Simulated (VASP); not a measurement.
# Pb: training a machine-learned force field on the fly

Pb, Fd-3m (no. 227), 32 atoms in the cell. PBE, on-the-fly training of a machine-learned force field; PAW potentials Pb (PBE set).

Ensemble: NpT.

## Input

INCAR.step1:
```
SYSTEM = Pb
GGA = PE
PREC = Normal
ENCUT = 260
EDIFF = 1E-5
NELM = 60
ALGO = Fast
LREAL = Auto
LASPH = .TRUE.
ISMEAR = -1
SIGMA = 0.05
ISYM = 0
LWAVE = .FALSE.
LCHARG = .FALSE.
IBRION = 0
NSW = 3000
POTIM = 4.0
TEBEG = 162
TEEND = 702
MDALGO = 3
ISIF = 3
LANGEVIN_GAMMA = 10
LANGEVIN_GAMMA_L = 10
PMASS = 100
RANDOM_SEED = 38363 0 0
ML_LMLFF = .TRUE.
ML_MODE = train
KPAR = 4
NCORE = 2
```

INCAR.step2, as INCAR.step1 but for:
```
- NSW = 3000
- TEBEG = 162
- TEEND = 702
+ NSW = 1500
+ TEBEG = 1141
+ TEEND = 1141
```

INCAR.step3, as INCAR.step2 but for:
```
- NSW = 1500
- TEEND = 1141
+ NSW = 3000
+ TEEND = 570
```

INCAR.step4:
```
SYSTEM = Pb
GGA = PE
PREC = Normal
ENCUT = 260
EDIFF = 1E-5
NELM = 60
ALGO = Fast
LREAL = Auto
LASPH = .TRUE.
ISMEAR = -1
SIGMA = 0.05
ISYM = 0
LWAVE = .FALSE.
LCHARG = .FALSE.
ML_LMLFF = .TRUE.
ML_MODE = refit
KPAR = 4
NCORE = 2
```

KPOINTS:
```
k-points
0
Monkhorst-Pack
  2 2 2
```

ICONST:
```
LA 1 2 0
LA 1 3 0
LA 2 3 0
LR 1 0
LR 2 0
LR 3 0
S 1 0 0 0 0 0 0
S 0 1 0 0 0 0 0
S 0 0 1 0 0 0 0
S 0 0 0 1 -1 0 0
S 0 0 0 2 0 -1 0
```

POSCAR.step1:
```
Pb
1.0
    0.0000000000      6.8780001110      6.8780001110
    6.8780001110      0.0000000000      6.8780001110
   13.7560002220     13.7560002220      0.0000000000
Pb
32
Direct
    0.1250000000      0.1250000000      0.0625000000
    0.1250000000      0.1250000000      0.3125000000
    0.1250000000      0.1250000000      0.5625000000
    0.1250000000      0.1250000000      0.8125000000
    0.1250000000      0.6250000000      0.0625000000
    0.1250000000      0.6250000000      0.3125000000
    0.1250000000      0.6250000000      0.5625000000
    0.1250000000      0.6250000000      0.8125000000
    0.6250000000      0.1250000000      0.0625000000
    0.6250000000      0.1250000000      0.3125000000
    0.6250000000      0.1250000000      0.5625000000
    0.6250000000      0.1250000000      0.8125000000
    0.6250000000      0.6250000000      0.0625000000
    0.6250000000      0.6250000000      0.3125000000
    0.6250000000      0.6250000000      0.5625000000
    0.6250000000      0.6250000000      0.8125000000
    0.0000000000      0.0000000000      0.0000000000
    0.0000000000      0.0000000000      0.2500000000
    0.0000000000      0.0000000000      0.5000000000
    0.0000000000      0.0000000000      0.7500000000
    0.0000000000      0.5000000000      0.0000000000
    0.0000000000      0.5000000000      0.2500000000
    0.0000000000      0.5000000000      0.5000000000
    0.0000000000      0.5000000000      0.7500000000
    0.5000000000      0.0000000000      0.0000000000
    0.5000000000      0.0000000000      0.2500000000
    0.5000000000      0.0000000000      0.5000000000
    0.5000000000      0.0000000000      0.7500000000
    0.5000000000      0.5000000000      0.0000000000
    0.5000000000      0.5000000000      0.2500000000
    0.5000000000      0.5000000000      0.5000000000
    0.5000000000      0.5000000000      0.7500000000
```

Commands (each step's output is kept before the next begins):
```
cat potpaw_PBE.64/Pb/POTCAR > POTCAR
cp INCAR.step1 INCAR
cp POSCAR.step1 POSCAR
mpirun -np 8 vasp_std > vasp.out
cp ML_ABN ../ML_AB1
cp ML_ABN ML_AB
cp INCAR.step2 INCAR
mpirun -np 8 vasp_std > vasp.out
cp ML_ABN ../ML_AB1
cp CONTCAR POSCAR
cp ML_ABN ML_AB
cp INCAR.step3 INCAR
mpirun -np 8 vasp_std > vasp.out
cp ML_ABN ../ML_AB1
cp ML_FFN ../ML_FFB
cp ML_ABN ML_AB
cp INCAR.step4 INCAR
mpirun -np 8 vasp_std > vasp.out
cp ML_FFN ../ML_FF
```

## Result

- Force error on the training data (eV/Å): 0.0483
- Energy error on the training data (eV/atom): 0.00505
- Steps with first-principles forces: 263
- Steps in all: 6798

Stages of the training:

| From (K) | To (K) | Steps | With first-principles forces | Force error (eV/Å) |
|---|---|---|---|---|
| 162 | 702 | 2298 | 132 | 0.0436 |
| 1141 | 1141 | 1500 | 69 | 0.0499 |
| 1141 | 570 | 3000 | 62 | 0.0489 |

ICONST holds the cell's shape from the second stage on; the first runs without it.

Its time limit ended the stage from 162 to 702 K at step 2298 of 3000, near 576 K.

The force field was trained in 6798 steps, 263 of them with a first-principles calculation.

VASP 6.6.1 took 8869 s on 8 cores (Intel Xeon Platinum 8559C (Emerald Rapids)), a shared host.
